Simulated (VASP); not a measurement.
Crystal: CrN.

```
CELL_PARAMETERS angstrom
2.60648 0.00000 0.00000
0.00000 2.60648 0.00000
0.00000 0.00000 2.60648
ATOMIC_POSITIONS crystal
Cr 0.00000 0.00000 0.00000
N 0.50000 0.50000 0.50000
```

The cell comes from a database or a generator and needn't be the stable form of this composition.

Base run:

* Program: VASP 6.6.1
* Functional: r2SCAN
* Potentials or basis: VASP PAW PBE potentials, release 64 (Cr_pv, N)
* Cutoff: 520 eV
* k mesh: 7 × 7 × 7
* Occupations: gaussian, width 0.05 eV
* Spin: collinear spin, ferromagnetic start
* Starting moments: [3.0, 0.0] μB
* Hubbard terms: Cr d U = 3 eV

Its results: pressure 18.1 GPa; site moments Cr +3.62; N -0.56 μB.

Q: The run is repeated on the same cell with these changes: further incar settings from ALGO = Normal; EDIFF = 1e-06 to ALGO = Normal; EDIFF = 1e-06; NBANDS = 20; fixed moment from none to 4 μB. What comes out?

A: Pressure 33.3 GPa; site moments Cr +3.79; N +0.06 μB.

Caveats: the PAW data sets were made with another functional, which shifts forces and pressure a little; a cell with one magnetic atom can't hold antiferromagnetic order, which such compounds often take; the pressure on the cell as given is tens of GPa (some runs); the total moment is fixed, so each spin has its own Fermi level (some runs).

Timing: of two timed runs behind this (r2SCAN+U single point; inputs of 2 atoms), the shorter took 21 s of wall time and the longer 23 s, on one MPI rank of Intel Xeon 6975P-C (Granite Rapids). Launch command: `mpirun -np 1 vasp_std > vasp.out`. The hosts were shared with other jobs.
